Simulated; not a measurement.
**Vibrational response of BeH2**

Method: DFT PBE, scalar-relativistic, plane waves, PAW. Settings: 420 eV plane-wave cutoff, Γ-centred 6×6×4 mesh, fixed occupations. No spin polarisation. Phonons by linear response, acoustic sum rule imposed.

The cell, relaxed at this level:
```yaml
crystal:
  lattice:
    - [5.99483, 0.00000, 0.00000]
    - [-2.99741, 5.19167, 0.00000]
    - [0.00000, 0.00000, 5.43466]
  atoms:
    - { symbol: Be, position: [0.27727, 0.47354, 0.91332] }
    - { symbol: Be, position: [0.52646, 0.80373, 0.24665] }
    - { symbol: Be, position: [0.19627, 0.72273, 0.57999] }
    - { symbol: Be, position: [0.72273, 0.52646, 0.41332] }
    - { symbol: Be, position: [0.47354, 0.19627, 0.74665] }
    - { symbol: Be, position: [0.80373, 0.27727, 0.07999] }
    - { symbol: H, position: [0.49476, 0.70560, 0.00256] }
    - { symbol: H, position: [0.21085, 0.50524, 0.66923] }
    - { symbol: H, position: [0.35760, 0.28539, 0.91832] }
    - { symbol: H, position: [0.07222, 0.35760, 0.08499] }
    - { symbol: H, position: [0.29440, 0.78915, 0.33590] }
    - { symbol: H, position: [0.64240, 0.71461, 0.41832] }
    - { symbol: H, position: [0.71461, 0.07222, 0.25166] }
    - { symbol: H, position: [0.92778, 0.64240, 0.58499] }
    - { symbol: H, position: [0.28539, 0.92778, 0.75166] }
    - { symbol: H, position: [0.50524, 0.29440, 0.50256] }
    - { symbol: H, position: [0.78915, 0.49476, 0.16923] }
    - { symbol: H, position: [0.70560, 0.21085, 0.83590] }
```

The structure comes from a generated guess, relaxed at this level; another structure or a mixture of phases may lie lower.

Question: Is this structure stable against zone-centre distortions?

Answer: Yes, at Γ: no optical mode is imaginary. Strains and other wave vectors aren't tested by this run.

Question: List the optical modes at Γ without the LO field (i marks imaginary ones).

Answer:
```
frequency (cm⁻¹)  degeneracy  IR intensity of the level ((D/Å)²/amu)
             174           2                                    0.00
             197           1                                    0.00
             300           1                                    0.02
             328           2                                    0.02
             330           1                                    0.00
             346           2                                    0.00
             371           1                                    1.42
             413           2                                    0.00
             415           1                                    0.00
             428           2                                    0.56
             491           1                                    0.00
             506           2                                    0.00
             558           2                                   20.72
             656           1                                    6.57
             698           2                                   13.25
             700           1                                    1.06
             709           2                                    0.00
             721           1                                    0.00
            1000           1                                    0.21
            1046           2                                   31.12
            1047           1                                    0.00
            1056           2                                    0.00
            1130           1                                    0.00
            1215           1                                   28.20
            1228           2                                    0.00
            1266           2                                    7.22
            1966           1                                    0.00
            1971           1                                   86.01
            1985           2                                    0.00
            2002           1                                    0.71
            2003           2                                  158.81
            2059           2                                   53.05
            2106           2                                    0.00
            2153           1                                    0.00
```

The PBE phonon run behind this took 6 min of wall time on one thread of Arm Neoverse V1, with a peak memory of 1.5 GiB. Command: `dft run input.yaml --threads 1 --pin off --max-ram 2560MiB --backend cpu --events-out ev --progress --plain --runs-dir out`. The host was shared with other jobs. The program was a development build.
